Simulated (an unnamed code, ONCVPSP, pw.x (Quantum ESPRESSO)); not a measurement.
## pw.x on bcc N: one setting changed

Potential: optimised norm-conserving Vanderbilt (ONCV), ONCVPSP 4.0.1.1 (patched build), PBEsol; core [He], reference 2s2 2p3; waves: 2s: rc 0.90 bohr, ncon 4, nbas 7, qcut 8.8 1/bohr, 2 projectors, debl 3.3 Ha; 2p: rc 2.10 bohr, ncon 4, nbas 9, qcut 6 1/bohr, 1 projector; d scattering state at 0.11 Ha: rc 1.55 bohr, ncon 4, nbas 8, qcut 5.5 1/bohr, 2 projectors, debl 1.2 Ha; local part: polynomial inside 0.68 bohr (lpopt 5, dvloc0 4 Ha); core correction: Teter function, fcfact 1.75, rcfact 1.15.

The reference run (k-mesh 18³, cutoffs 95/380 Ry, Fermi–Dirac 0.01 Ry, mixing_beta 0.4, conv_thr 1e-9, no spin) gives 2.35 GPa at 6.897 Å³/atom, where all-electron LAPW gives -0.77 GPa. This run, with its own iteration cap, changes occupations to fixed, a wrong or extreme entry chosen on purpose.

```
&control
  calculation='scf', prefix='x', pseudo_dir='./', outdir='./tmp', tstress=.true., disk_io='none'
/
&system
  ibrav=0, nat=1, ntyp=1, ecutwfc=95, ecutrho=380, nbnd=9,
  occupations='fixed'
/
&electrons
  conv_thr=1e-09, mixing_beta=0.4, electron_maxstep=70
/
ATOMIC_SPECIES
N 1.0 N.UPF
CELL_PARAMETERS angstrom
  -1.19913132 1.19913132 1.19913132
  1.19913132 -1.19913132 1.19913132
  1.19913132 1.19913132 -1.19913132
ATOMIC_POSITIONS crystal
N 0.0000 0.0000 0.0000
K_POINTS automatic
18 18 18 0 0 0
```

```bash
pw.x < N.scf.in > N.scf.out
```

Problem. How does the run end?

Solution. It stops with "electrons: charge is wrong: smearing is needed".

```
Message from routine setup:
     the system is metallic, specify occupations
     Message from routine setup:
     using ibrav=0 with symmetry is DISCOURAGED, use correct ibrav instead
     lattice parameter (alat)  =       3.9249  a.u.
     unit-cell volume          =      46.5433 (a.u.)^3
     number of electrons       =         5.00
     number of Kohn-Sham states=            9
     kinetic-energy cutoff     =      95.0000  Ry
     charge density cutoff     =     380.0000  Ry
     scf convergence threshold =      1.0E-09
     Exchange-correlation= PBESOL
     number of k points=   195
     iteration #  1     ecut=    95.00 Ry     beta= 0.40
     Error in routine electrons (1):
     charge is wrong: smearing is needed
```

The run took about 2.3 s on one core of a shared host (Intel(R) Xeon(R) 6975P-C, 192 threads, 378 GiB, load 26).

The version of Quantum ESPRESSO was 7.5.
